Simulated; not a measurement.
**A two-dimensional sheet of ZnO of the honeycomb type: a line through an energy map**

How does the energy of a two-dimensional sheet of ZnO of the honeycomb type (2 atoms in the cell) vary with lattice constant a of the sheet (both vectors scaled alike), at buckling: height of Zn1 above O2 = 0.714 Å?

Program: an electronic-structure code. Level of theory: DFT PBE+D3(BJ), scalar-relativistic, plane waves, PAW. These are calculated values, not measurements.

32 further runs of the same task are left out: 1 that didn't finish, 31 set aside as unsound or not needed.

### 1 The starting structure

It takes space group P3m1 (No. 156, trigonal). Conventional cell: a = 3.108 Å, b = 3.108 Å, c = 28.000 Å, α = 90.00°, β = 90.00°, γ = 120.00°. Zn (site symmetry 3m) is surrounded by 3 O at 1.93 Å. O (site symmetry 3m) has 3 Zn at 1.93 Å as nearest neighbours.

As a file:

```
Zn O
1.0
     3.10800    0.00000    0.00000
    -1.55400    2.69161    0.00000
     0.00000    0.00000   28.00000
Zn O
1 1
Direct
  0.33333 0.66667 0.51275
  0.66667 0.33333 0.48725
```

This is the geometry of the first run shown, built on a cell relaxed beforehand with the same method.

### 2 Plan of the line

Atoms count from 1 in the order of the input.

The lattice constant and the buckling of a sheet are varied, nothing relaxed.

First coordinate, lattice constant a of the sheet (both vectors scaled alike): 8 values from 3.108 to 3.403 Å. Second coordinate, buckling: height of Zn1 above O2: 8 values from 0.000 to 1.000 Å.

Nothing else is relaxed. Points are written as (first, second).

### 3 Grid point (3.108 Å, 0.714 Å)

Along c the cell is not periodic, so the sheet has no images above or below.

input.yaml reads:

```yaml
crystal:
  lattice:
    - [3.108, 0.0, 0.0]
    - [-1.554, 2.6916069549, 0.0]
    - [0.0, 0.0, 28.0]
  atoms:
    - { symbol: Zn, position: [0.3333333333, 0.6666666667, 0.51275] }
    - { symbol: O, position: [0.6666666667, 0.3333333333, 0.48725] }
  periodic: [true, true, false]
basis:
  ecutwfc: 420
kpoints:
  mp_grid: { grid: [9, 9, 1] }
hamiltonian:
  xc: pbe
  pseudopotentials: { kind: paw, paw: { folder: soft_1 } }
  dispersion: d3bj
scf:
  occupations: { method: gaussian, width: 0.02 }
output:
  forces: true
  stress: true
  eigenvalues: true
```

On the command line:

```
dft run input.yaml --threads 1 --pin off --max-ram 3072MiB --backend cpu --events-out ev --progress --plain --runs-dir out
```

What it wrote:

```text
Warning: RAYON_NUM_THREADS=1 ignored (pool sized by the plan → 1); use --threads N
Engine: dft, aarch64-unknown-linux-gnu
Pseudopotentials: kind: paw
Pseudopotential: Zn, paw, valence charge 12, recommended cutoff 420 eV (normal), <dir>
Pseudopotential: O, paw, valence charge 6, recommended cutoff 420 eV (normal), <dir>
Functional definition: PBE
  parameter kappa = 0.804
  parameter beta = 0.06672455060314922
  exchange = pbe_x(kappa = kappa, mu = beta*pi^2/3)
  correlation = pbe_c(beta = beta)
Crystal: 2 atoms, lattice volume = 234.234 Å³
Basis set: ecut = 420 eV, 4521 PW (Γ), exchange–correlation on 48×48×384 points (8 copies of the dense FFT grid, shifted against one another)
Bands: 13, of which v1, the nominal top of the filled ones, is band 9 counted from 1 (8 counted from 0)
Symmetry: 6 space group operations
Space group: P3m1 (ITA 156), of the structure as read, at distance tolerance 6.2e-5 Å
k-points: 12 of 81 (time reversal used)
Non-local potential: Zn, projectors of the file, l = 0: 2, l = 1: 2, l = 2: 3, l = 3: 1
Non-local potential: O, projectors of the file, l = 0: 2, l = 1: 2, l = 2: 1
PAW form: soft (Blöchl's): semilocal exchange-correlation on the pseudo side does not see the compensation charge
PAW one-centre angular grid: Zn, 590 points (default); XC on 64 Gauss nodes
PAW one-centre angular grid: O, 110 points (default); XC on 64 Gauss nodes
Initial density: superposition of atomic densities (neutral atoms: chi_scale 0, normalization atom)
Initial wavefunctions: pseudopotential atomic-orbital guess
Functional: x = pbe(κ = 0.804, μ = 0.2195149727645171), c = pbe(β = 0.06672455060314922)
SCF iter   1: F=—  HF=-3888.224240 eV  |F-HF|=—  |Δ(HF+E_count)|=         —  Δρ=5.37e-2  dr2=1.10e1  ethr=3.10e-3  ⟨swp⟩=10.2  Hψ=1390  notcnv=0
preconditioner: auto → none  [insulator: Δε(μ)=2.479 eV  Ē_g=12.949 eV  σ=0.020 eV  W_gap=1.00  n_scr=14 (ndim 8)  ℏωp=10.3 eV  f_vac=0.830  D(μ)=0.00/eV (n_scr^D=0)  ε∞_Penn≈1.6]
SCF iter   2: F=—  HF=-3892.265028 eV  |F-HF|=—  |Δ(HF+E_count)|=    4.04e0  Δρ=1.19e-1  dr2=1.28e2  ethr=3.10e-3  ⟨swp⟩=6.7  Hψ=687  notcnv=0  defer=1  recentre
preconditioner: auto → LDOS  [insulator: Δε(μ)=0.081 eV  Ē_g=8.778 eV  σ=0.020 eV  W_gap=1.00  n_scr=14 (ndim 8)  ℏωp=10.3 eV  f_vac=0.841  D(μ)=0.19/eV (n_scr^D=2)  ε∞_Penn≈2.4  β→1.0]
SCF iter   3: F=—  HF=-3886.480093 eV  |F-HF|=—  |Δ(HF+E_count)|=    5.78e0  Δρ=2.65e-2  dr2=3.53e0  ethr=3.10e-3  ⟨swp⟩=4.4  Hψ=609  notcnv=0  defer=1
SCF iter   4: F=—  HF=-3885.826258 eV  |F-HF|=—  |Δ(HF+E_count)|=   6.54e-1  Δρ=4.20e-3  dr2=1.02e-1  ethr=3.10e-3  ⟨swp⟩=5.2  Hψ=532  notcnv=0
SCF iter   5: F=—  HF=-3885.787190 eV  |F-HF|=—  |Δ(HF+E_count)|=   3.91e-2  Δρ=1.60e-3  dr2=4.69e-2  ethr=5.65e-4  ⟨swp⟩=4.3  Hψ=429  notcnv=0
SCF iter   6: F=—  HF=-3885.783138 eV  |F-HF|=—  |Δ(HF+E_count)|=   4.05e-3  Δρ=1.33e-3  dr2=3.54e-2  ethr=2.61e-4  ⟨swp⟩=3.8  Hψ=244  notcnv=0
SCF iter   7: F=—  HF=-3885.779478 eV  |F-HF|=—  |Δ(HF+E_count)|=   3.66e-3  Δρ=1.11e-3  dr2=2.51e-2  ethr=1.97e-4  ⟨swp⟩=3.4  Hψ=256  notcnv=0  defer=1
SCF iter   8: F=—  HF=-3885.775727 eV  |F-HF|=—  |Δ(HF+E_count)|=   3.75e-3  Δρ=8.79e-4  dr2=1.44e-2  ethr=1.39e-4  ⟨swp⟩=3.7  Hψ=244  notcnv=0
SCF iter   9: F=—  HF=-3885.771279 eV  |F-HF|=—  |Δ(HF+E_count)|=   4.45e-3  Δρ=2.03e-4  dr2=8.21e-4  ethr=8.02e-5  ⟨swp⟩=5.1  Hψ=361  notcnv=0  defer=2
SCF iter  10: F=—  HF=-3885.771287 eV  |F-HF|=—  |Δ(HF+E_count)|=   8.48e-6  Δρ=7.98e-5  dr2=4.57e-5  ethr=4.56e-6  ⟨swp⟩=5.6  Hψ=402  notcnv=0
SCF iter  11: F=—  HF=-3885.771323 eV  |F-HF|=—  |Δ(HF+E_count)|=   3.59e-5  Δρ=7.93e-6  dr2=1.29e-7  ethr=2.54e-7  ⟨swp⟩=2.9  Hψ=326  notcnv=0
SCF iter  12: F=-3885.771323 eV  HF=-3885.771323 eV  |F-HF|=2.40e-8  |Δ(HF+E_count)|=   2.45e-8  Δρ=3.61e-6  dr2=3.24e-8  ethr=5.56e-10  ⟨swp⟩=12.8  Hψ=1410  notcnv=0
SCF 1 converged in 12 iterations: F = -3885.771323 eV  dr2 = 3.24e-8
SCF converged after 12 iterations
Free energy (F): -3885.771323 eV
Harris-Foulkes:  -3885.771323 eV  (|F-HF|=2.40e-8)
Internal energy: -3885.771323 eV  (E = F + TS)
E sigma→0 (E₀):  -3885.771323 eV
Fermi energy:    -5.041120 eV
--- Per-component energies (eV) ---
  E_band       = -197.958991
  E_kinetic    = 312.697775
  E_local      = -24555.953092  (includes V_loc(G=0)·N_el)
  E_nonlocal   = 874.924394
  E_hartree    = 11887.092087
  E_xc         = -148.365568
  E_vxc        = -140.085184  (∫ρ·V_xc dr)
  E_paw        = -2060.679253  (= ΣΔE_a)
  E_vpaw       = -463.735594  (= ΣTr[D̂ρ^β])
  E_aug_tail   = 0.000507  (compensation charges beyond the density's cutoff)
  E_ewald      = 9804.690826
  E_disp       = -0.178999  (pairwise vdW)
  E_smearing   = -0.000000  (= −TS)
  E_closure    = -0.000000  (closes the sum)
  Σ components = -3885.771323   (vs F -3885.771323, Δ=0.00e0)
--- Forces (eV/Å), atoms counted from 1 ---
  atom   1  Zn    -0.00000000    -0.00000000    -2.18464130
  atom   2  O      0.00000000     0.00000000     2.18472295
  max |Σ_I F_I| component: 8.17e-5 eV/Å
--- 2D stress c σ (N/m, compression-positive) ---
        1.692828       0.000000       0.000000
        0.000000       1.692828       0.000000
        0.000000       0.000000       0.000000
  P = ½ c Tr σ = 1.6928 N/m
--- Band table (eV; the first three rows and the last of 12) ---
  k-point 0: bands = ["-22.8836", "-11.4437", "-11.4437", "-11.0973", "-10.5000", "-10.5000", "-8.7418", "-5.4376", "-5.4376", "-4.6450", "-2.1091 (-2.1272°)", "-1.4363", "-0.3934"]
  k-point 1: bands = ["-22.8188", "-11.4836", "-11.3939", "-11.0432", "-10.5349", "-10.4977", "-8.5864", "-5.9297", "-5.5701", "-4.4213", "-1.8249 (-1.8481°)", "-1.1534", "-0.0833"]
  k-point 2: bands = ["-22.6514", "-11.5267", "-11.2727", "-10.9262", "-10.5905", "-10.4745", "-8.2914", "-6.8260", "-5.9122", "-3.9330", "-1.0341 (-1.0624°)", "-0.3549", "0.7611"]
  k-point 11: bands = ["-22.2353", "-11.3029", "-10.8083", "-10.6726", "-10.4960", "-10.0182", "-9.3483", "-8.2014", "-6.6604", "-1.1133", "1.1726", "2.2387", "4.6610"]
  ° read free of the cell's end (the report's vacuum.weakly_bound_levels)
```

Wall time 6.9 s (1 thread of Arm Neoverse V1, shared host); peak memory 0.38 GiB.

Read from this run: gap on the mesh 0.79 eV; ionisation potential 3.42 eV (top face), 7.45 eV (bottom face); electron affinity 2.63 eV (top face), 6.66 eV (bottom face).

### 4 Grid point (3.150 Å, 0.714 Å)

input.yaml, as its differences from that of step 3:

```diff
@@ -2,4 +2,4 @@
   lattice:
-    - [3.108, 0.0, 0.0]
-    - [-1.554, 2.6916069549, 0.0]
+    - [3.15, 0.0, 0.0]
+    - [-1.575, 2.7279800219, 0.0]
     - [0.0, 0.0, 28.0]
```

On the command line:

```
dft run input.yaml --threads 1 --pin off --max-ram 3072MiB --backend cpu --events-out ev --progress --plain --runs-dir out
```

What it wrote:

```text
Warning: RAYON_NUM_THREADS=1 ignored (pool sized by the plan → 1); use --threads N
[... 9 set-up lines as earlier in the session ...]
Crystal: 2 atoms, lattice volume = 240.608 Å³
Basis set: ecut = 420 eV, 4665 PW (Γ), exchange–correlation on 48×48×384 points (8 copies of the dense FFT grid, shifted against one another)
Bands: 13, of which v1, the nominal top of the filled ones, is band 9 counted from 1 (8 counted from 0)
[... 2 set-up lines as earlier in the session ...]
k-points: 12 of 81 (time reversal used)
[... 8 set-up lines as earlier in the session ...]
SCF iter   1: F=—  HF=-3888.228614 eV  |F-HF|=—  |Δ(HF+E_count)|=         —  Δρ=5.28e-2  dr2=1.10e1  ethr=3.10e-3  ⟨swp⟩=9.4  Hψ=1370  notcnv=0
preconditioner: auto → none  [insulator: Δε(μ)=2.532 eV  Ē_g=12.785 eV  σ=0.020 eV  W_gap=1.00  n_scr=14 (ndim 8)  ℏωp=10.2 eV  f_vac=0.830  D(μ)=0.00/eV (n_scr^D=0)  ε∞_Penn≈1.6]
SCF iter   2: F=—  HF=-3892.238171 eV  |F-HF|=—  |Δ(HF+E_count)|=    4.01e0  Δρ=1.18e-1  dr2=1.24e2  ethr=3.10e-3  ⟨swp⟩=6.5  Hψ=676  notcnv=0  defer=1  recentre
SCF iter   3: F=—  HF=-3886.847774 eV  |F-HF|=—  |Δ(HF+E_count)|=    5.39e0  Δρ=2.90e-2  dr2=4.79e0  ethr=3.10e-3  ⟨swp⟩=5.4  Hψ=685  notcnv=0  defer=1
SCF iter   4: F=—  HF=-3886.094306 eV  |F-HF|=—  |Δ(HF+E_count)|=   7.53e-1  Δρ=8.92e-3  dr2=7.38e-1  ethr=3.10e-3  ⟨swp⟩=4.2  Hψ=483  notcnv=0
SCF iter   5: F=—  HF=-3885.906541 eV  |F-HF|=—  |Δ(HF+E_count)|=   1.88e-1  Δρ=5.58e-3  dr2=3.38e-1  ethr=3.10e-3  ⟨swp⟩=3.2  Hψ=334  notcnv=0
SCF iter   6: F=—  HF=-3885.792044 eV  |F-HF|=—  |Δ(HF+E_count)|=   1.14e-1  Δρ=9.89e-4  dr2=2.06e-2  ethr=1.88e-3  ⟨swp⟩=4.8  Hψ=559  notcnv=0  defer=1
SCF iter   7: F=—  HF=-3885.789823 eV  |F-HF|=—  |Δ(HF+E_count)|=   2.22e-3  Δρ=9.02e-4  dr2=1.73e-2  ethr=1.15e-4  ⟨swp⟩=4.7  Hψ=330  notcnv=0  defer=1
SCF iter   8: F=—  HF=-3885.786663 eV  |F-HF|=—  |Δ(HF+E_count)|=   3.16e-3  Δρ=6.12e-4  dr2=1.00e-2  ethr=9.61e-5  ⟨swp⟩=4.4  Hψ=247  notcnv=0  defer=1
SCF iter   9: F=—  HF=-3885.784518 eV  |F-HF|=—  |Δ(HF+E_count)|=   2.15e-3  Δρ=3.35e-4  dr2=3.61e-3  ethr=5.58e-5  ⟨swp⟩=4.4  Hψ=271  notcnv=0  defer=1
SCF iter  10: F=—  HF=-3885.783605 eV  |F-HF|=—  |Δ(HF+E_count)|=   9.13e-4  Δρ=5.70e-5  dr2=8.27e-6  ethr=2.00e-5  ⟨swp⟩=4.8  Hψ=377  notcnv=0
SCF iter  11: F=—  HF=-3885.783628 eV  |F-HF|=—  |Δ(HF+E_count)|=   2.34e-5  Δρ=9.21e-6  dr2=8.84e-7  ethr=4.60e-8  ⟨swp⟩=3.8  Hψ=439  notcnv=0
SCF iter  12: F=—  HF=-3885.783628 eV  |F-HF|=—  |Δ(HF+E_count)|=   6.50e-9  Δρ=1.81e-5  dr2=8.85e-7  ethr=4.91e-9  ⟨swp⟩=2.9  Hψ=324  notcnv=0
SCF iter  13: F=-3885.783628 eV  HF=-3885.783628 eV  |F-HF|=9.01e-8  |Δ(HF+E_count)|=   1.87e-7  Δρ=5.44e-6  dr2=8.21e-8  ethr=5.56e-10  ⟨swp⟩=9.5  Hψ=1333  notcnv=0
SCF 1 converged in 13 iterations: F = -3885.783628 eV  dr2 = 8.21e-8
SCF converged after 13 iterations
Free energy (F): -3885.783628 eV
Harris-Foulkes:  -3885.783628 eV  (|F-HF|=9.01e-8)
Internal energy: -3885.783628 eV  (E = F + TS)
E sigma→0 (E₀):  -3885.783628 eV
Fermi energy:    -5.091055 eV
--- Per-component energies (eV) ---
  E_band       = -197.639653
  E_kinetic    = 311.754361
  E_local      = -23980.628152  (includes V_loc(G=0)·N_el)
  E_nonlocal   = 874.926294
  E_hartree    = 11599.848106
  E_xc         = -148.063462
  E_vxc        = -139.671350  (∫ρ·V_xc dr)
  E_paw        = -2060.641631  (= ΣΔE_a)
  E_vpaw       = -463.722398  (= ΣTr[D̂ρ^β])
  E_aug_tail   = 0.000523  (compensation charges beyond the density's cutoff)
  E_ewald      = 9517.194463
  E_disp       = -0.174129  (pairwise vdW)
  E_smearing   = -0.000000  (= −TS)
  E_closure    = -0.000000  (closes the sum)
  Σ components = -3885.783628   (vs F -3885.783628, Δ=0.00e0)
--- Forces (eV/Å), atoms counted from 1 ---
  atom   1  Zn    -0.00000000     0.00000000    -2.36675990
  atom   2  O      0.00000000     0.00000000     2.36670074
  max |Σ_I F_I| component: 5.92e-5 eV/Å
--- 2D stress c σ (N/m, compression-positive) ---
        0.079639       0.000000       0.000000
        0.000000       0.079639       0.000000
        0.000000       0.000000       0.000000
  P = ½ c Tr σ = 0.0796 N/m
--- Band table (eV; the first three rows and the last of 12) ---
  k-point 0: bands = ["-22.7423", "-11.3872", "-11.3872", "-11.0557", "-10.5247", "-10.5247", "-8.6780", "-5.5285", "-5.5285", "-4.6540", "-2.1092 (-2.1250°)", "-1.4395", "-0.4178"]
  k-point 1: bands = ["-22.6825", "-11.4215", "-11.3405", "-11.0066", "-10.5562", "-10.5221", "-8.5319", "-6.0076", "-5.6561", "-4.4275", "-1.8283 (-1.8490°)", "-1.1614", "-0.1127"]
  k-point 2: bands = ["-22.5279", "-11.4536", "-11.2268", "-10.9011", "-10.6073", "-10.4994", "-8.2640", "-6.8618", "-5.9846", "-3.9441", "-1.0528 (-1.0794°)", "-0.3790", "0.7180"]
  k-point 11: bands = ["-22.1445", "-11.2416", "-10.8002", "-10.6924", "-10.5046", "-10.0717", "-9.2749", "-8.1764", "-6.6544", "-1.2541", "1.0718", "2.1229", "4.4695"]
  ° read free of the cell's end (the report's vacuum.weakly_bound_levels)
```

Wall time 7.4 s (1 thread of Arm Neoverse V1, shared host); peak memory 0.38 GiB.

This gives gap on the mesh 0.87 eV; ionisation potential 3.53 eV (top face), 7.52 eV (bottom face); electron affinity 2.66 eV (top face), 6.65 eV (bottom face).

### 5 A run with other settings

input.yaml, as its differences from that of step 4:

```diff
@@ -12,3 +12,3 @@
 kpoints:
-  mp_grid: { grid: [9, 9, 1] }
+  mp_grid: { grid: [0, 9, 1] }
 hamiltonian:
@@ -19,5 +19,6 @@
   occupations: { method: gaussian, width: 0.02 }
+  max_iter: 50
 output:
   forces: true
+  eigenvalues: true
   stress: true
-  eigenvalues: true
```

On the command line:

```
dft run input.yaml --threads 1 --pin off --max-ram 3072MiB --backend cpu --events-out ev --progress --plain --runs-dir out
```

What it wrote:

```text
Error: invalid value for `kpoints.mp_grid.grid`: each dimension must be in 1..=255
```

It took 0.06 s on 1 thread of Arm Neoverse V1, shared host; peak memory 0.059 GiB.

### 6 Why it ended so

The program refused the input before any cycle. It says: «invalid value for `kpoints.mp_grid.grid`: each dimension must be in 1..=255»

Look at the input: kpoints.mp_grid.grid is [0, 9, 1]. The mesh can't be built from what was typed.

What to do: set kpoints.mp_grid.grid to [9, 9, 1].

### 7 Point (3.192 Å, 0.714 Å)

input.yaml, as its differences from that of step 4:

```diff
@@ -2,4 +2,4 @@
   lattice:
-    - [3.15, 0.0, 0.0]
-    - [-1.575, 2.7279800219, 0.0]
+    - [3.192, 0.0, 0.0]
+    - [-1.596, 2.7643530889, 0.0]
     - [0.0, 0.0, 28.0]
```

On the command line:

```
dft run input.yaml --threads 1 --pin off --max-ram 3072MiB --backend cpu --events-out ev --progress --plain --runs-dir out
```

What it wrote, shortened:

```text
[...]
SCF converged after 13 iterations
Free energy (F): -3885.774386 eV
[...]
E sigma→0 (E₀):  -3885.774386 eV
Fermi energy:    -5.139289 eV
[...]
--- Forces (eV/Å), atoms counted from 1 ---
  atom   1  Zn    -0.00000000    -0.00000000    -2.51435316
  atom   2  O      0.00000000    -0.00000000     2.51439792
[...]
--- 2D stress c σ (N/m, compression-positive) ---
       -1.319804       0.000000       0.000000
        0.000000      -1.319804       0.000000
        0.000000       0.000000       0.000000
  P = ½ c Tr σ = -1.3198 N/m
--- Band table (eV; the first three rows and the last of 12) ---
  k-point 0: bands = ["-22.6091", "-11.3399", "-11.3399", "-11.0264", "-10.5540", "-10.5540", "-8.6137", "-5.6131", "-5.6131", "-4.6658", "-2.1090 (-2.1223°)", "-1.4368", "-0.4389"]
[...]
  ° read free of the cell's end (the report's vacuum.weakly_bound_levels)
```

Run time: 7.8 s. Hardware: 1 thread of Arm Neoverse V1, shared host; peak memory 0.38 GiB.

From the log: gap on the mesh 0.95 eV; ionisation potential 3.64 eV (top face), 7.59 eV (bottom face); electron affinity 2.69 eV (top face), 6.64 eV (bottom face).

### 8 The run at (3.234 Å, 0.714 Å)

input.yaml, as its differences from that of step 7:

```diff
@@ -2,4 +2,4 @@
   lattice:
-    - [3.192, 0.0, 0.0]
-    - [-1.596, 2.7643530889, 0.0]
+    - [3.234, 0.0, 0.0]
+    - [-1.617, 2.8007261558, 0.0]
     - [0.0, 0.0, 28.0]
```

On the command line:

```
dft run input.yaml --threads 1 --pin off --max-ram 3072MiB --backend cpu --events-out ev --progress --plain --runs-dir out
```

What it wrote, shortened:

```text
Warning: RAYON_NUM_THREADS=1 ignored (pool sized by the plan → 1); use --threads N
[...]
[... 4 set-up lines as earlier in the session ...]
[...]
Crystal: 2 atoms, lattice volume = 253.611 Å³
Basis set: ecut = 420 eV, 5049 PW (Γ), exchange–correlation on 48×48×384 points (8 copies of the dense FFT grid, shifted against one another)
Bands: 13, of which v1, the nominal top of the filled ones, is band 9 counted from 1 (8 counted from 0)
[... 1 set-up line as earlier in the session ...]
Space group: P3m1 (ITA 156), of the structure as read, at distance tolerance 6.3e-5 Å
k-points: 12 of 81 (time reversal used)
[...]
SCF iter   1: F=—  HF=-3888.187464 eV  |F-HF|=—  |Δ(HF+E_count)|=         —  Δρ=5.15e-2  dr2=1.11e1  ethr=3.10e-3  ⟨swp⟩=9.2  Hψ=1339  notcnv=0
[...]
SCF iter  15: F=-3885.746114 eV  HF=-3885.746114 eV  |F-HF|=6.28e-9  |Δ(HF+E_count)|=   4.80e-8  Δρ=2.34e-6  dr2=1.03e-8  ethr=5.56e-10  ⟨swp⟩=9.7  Hψ=1140  notcnv=0
[...]
SCF converged after 15 iterations
Free energy (F): -3885.746114 eV
[...]
E sigma→0 (E₀):  -3885.746114 eV
Fermi energy:    -5.185759 eV
[...]
--- Forces (eV/Å), atoms counted from 1 ---
  atom   1  Zn     0.00000000    -0.00000000    -2.63137730
  atom   2  O     -0.00000000    -0.00000000     2.63134758
[...]
--- 2D stress c σ (N/m, compression-positive) ---
       -2.531105       0.000000       0.000000
       -0.000000      -2.531105       0.000000
        0.000000       0.000000       0.000000
  P = ½ c Tr σ = -2.5311 N/m
--- Band table (eV; the first three rows and the last of 12) ---
  k-point 0: bands = ["-22.4840", "-11.3001", "-11.3001", "-11.0074", "-10.5863", "-10.5863", "-8.5486", "-5.6916", "-5.6916", "-4.6802", "-2.1114 (-2.1226°)", "-1.4399", "-0.4624"]
[...]
  ° read free of the cell's end (the report's vacuum.weakly_bound_levels)
```

Run time: 7.7 s. Hardware: 1 thread of Arm Neoverse V1, shared host; peak memory 0.38 GiB.

From the log: gap on the mesh 1.01 eV; ionisation potential 3.73 eV (top face), 7.65 eV (bottom face); electron affinity 2.72 eV (top face), 6.64 eV (bottom face).

### 9 Grid point (3.277 Å, 0.714 Å)

input.yaml, as its differences from that of step 8:

```diff
@@ -2,4 +2,4 @@
   lattice:
-    - [3.234, 0.0, 0.0]
-    - [-1.617, 2.8007261558, 0.0]
+    - [3.277, 0.0, 0.0]
+    - [-1.6385, 2.8379652482, 0.0]
     - [0.0, 0.0, 28.0]
```

On the command line:

```
dft run input.yaml --threads 1 --pin off --max-ram 3072MiB --backend cpu --events-out ev --progress --plain --runs-dir out
```

What it wrote, shortened:

```text
[...]
SCF converged after 13 iterations
an eigenvalue changed by more than its tolerance at an iteration that met the thresholds in force, so the SCF went on 1 time: the last check found none over its tolerance
Free energy (F): -3885.699510 eV
[...]
E sigma→0 (E₀):  -3885.699510 eV
Fermi energy:    -5.231667 eV
[...]
--- Forces (eV/Å), atoms counted from 1 ---
  atom   1  Zn    -0.00000000    -0.00000000    -2.72350079
  atom   2  O      0.00000000    -0.00000000     2.72347344
[...]
--- 2D stress c σ (N/m, compression-positive) ---
       -3.598000       0.000000       0.000000
        0.000000      -3.598000       0.000000
        0.000000       0.000000       0.000000
  P = ½ c Tr σ = -3.5980 N/m
--- Band table (eV; the first three rows and the last of 12) ---
  k-point 0: bands = ["-22.3636", "-11.2674", "-11.2674", "-10.9979", "-10.6228", "-10.6228", "-8.4818", "-5.7656", "-5.7656", "-4.6980", "-2.1140 (-2.1232°)", "-1.4405", "-0.4830"]
[...]
  ° read free of the cell's end (the report's vacuum.weakly_bound_levels)
```

It took 8 s on 1 thread of Arm Neoverse V1, shared host; peak memory 0.38 GiB.

From the log: gap on the mesh 1.07 eV; ionisation potential 3.83 eV (top face), 7.70 eV (bottom face); electron affinity 2.76 eV (top face), 6.63 eV (bottom face).

[end of part 1 of 2]
